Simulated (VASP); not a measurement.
# NaI: kinetic-energy density

NaI, Fm-3m (no. 225), 2 atoms in the cell. PBE; PAW potentials I, Na_pv (PBE set).

## Input

INCAR:
```
SYSTEM = NaI
ALGO = Normal
EDIFF = 1E-7
ENCUT = 520
ISIF = 2
ISMEAR = 0
LASPH = .TRUE.
LCHARG = .TRUE.
LREAL = .FALSE.
LTAU = .TRUE.
LWAVE = .FALSE.
NELM = 100
PREC = Accurate
SIGMA = 0.02
```

KPOINTS:
```
k-points
0
Gamma
  6 6 6
```

POSCAR:
```
NaI
1.0
    0.0000000000      3.2364000000      3.2364000000
    3.2364000000      0.0000000000      3.2364000000
    3.2364000000      3.2364000000      0.0000000000
I Na
1 1
Direct
    0.5000000000      0.5000000000      0.5000000000
    0.0000000000      0.0000000000      0.0000000000
```

Commands:
```
cat potpaw_PBE.64/I/POTCAR potpaw_PBE.64/Na_pv/POTCAR > POTCAR
mpirun -np 1 vasp_std > vasp.out
```

## Result

- Kinetic energy of the pseudo orbitals (eV): 185.67

VASP 6.6.1 took 7.0 s on 1 core (Intel Xeon 6975P-C (Granite Rapids)), a shared host.
